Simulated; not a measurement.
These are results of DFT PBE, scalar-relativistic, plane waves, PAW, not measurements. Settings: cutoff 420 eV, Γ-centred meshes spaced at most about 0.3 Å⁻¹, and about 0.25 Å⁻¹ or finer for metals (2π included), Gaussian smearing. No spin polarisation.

Temperature and zero-point effects are left out.

Question: Order these relaxed structures of MgSn2O3 by energy, lowest first, with the energy over the lowest of them.
A.

```xyz
6
Lattice="3.5127 0.0000 0.0000 0.0000 3.5127 0.0000 0.0000 0.0000 9.1260" Properties=species:S:1:pos:R:3 pbc="T T T"
Mg    0.0000    0.0000    4.5630
Sn    0.0000    1.7563    1.2780
Sn    1.7563    0.0000    7.8480
O     1.7563    1.7563    0.0000
O     0.0000    0.0000    0.0000
O     1.7563    1.7563    4.5630
```

B.

```xyz
6
Lattice="6.1683 0.0000 0.0000 -3.0842 5.3419 0.0000 0.0000 0.0000 3.9329" Properties=species:S:1:pos:R:3 pbc="T T T"
Mg    0.0000    0.0000    1.9664
Sn    0.0000    3.5613    1.9664
Sn    3.0842    1.7806    1.9664
O     0.0000    3.5613    0.0000
O     3.0842    1.7806    0.0000
O     0.0000    0.0000    0.0000
```

C.

```xyz
6
Lattice="2.9506 1.7035 3.0208 -2.9506 1.7035 3.0208 0.0000 -3.4071 3.0208" Properties=species:S:1:pos:R:3 pbc="T T T"
Mg    0.0000    0.0000    0.0000
Sn    0.0000    0.0000    6.2024
Sn    0.0000    0.0000    2.8600
O    -1.4753    0.8518    1.5104
O     1.4753    0.8518    1.5104
O     0.0000   -1.7035    1.5104
```

D.

```xyz
6
Lattice="6.1634 0.0000 0.0000 -3.0817 5.3377 0.0000 0.0000 0.0000 3.0720" Properties=species:S:1:pos:R:3 pbc="T T T"
Mg    0.0000    0.0000    0.0000
Sn    0.0000    3.5585    0.0000
Sn    3.0817    1.7792    0.0000
O     3.0817    0.0000    1.5360
O    -1.5409    2.6688    1.5360
O     1.5409    2.6688    1.5360
```

Answer: C (0 meV/atom), A (342 meV/atom), D (792 meV/atom), B (885 meV/atom). Forms: C R-3m; A P-4m2; D P6/mmm; B P6/mmm. Counting O atoms around Mg and Sn (those within 1.25 times the shortest such distance or 1.15 times the sum of covalent radii; the shortest distance is added where it is long for a bond): C has Mg 6, Sn 3; A has Mg 4 from 2.5 Å, Sn 4; D has Mg 12 from 3.4 Å, Sn 6; B has Mg 2, Sn 2. All come from invented guesses.

No dispersion correction is applied, so the spacing and binding between layers, chains or molecules are poorly described (P-4m2, P6/mmm at 21.6 Å³/atom), and this can change margins and order among such cells. Cells relaxed within their symmetry can be saddle points. Some types were kept out of the candidates beforehand, so the set may lack a known form.
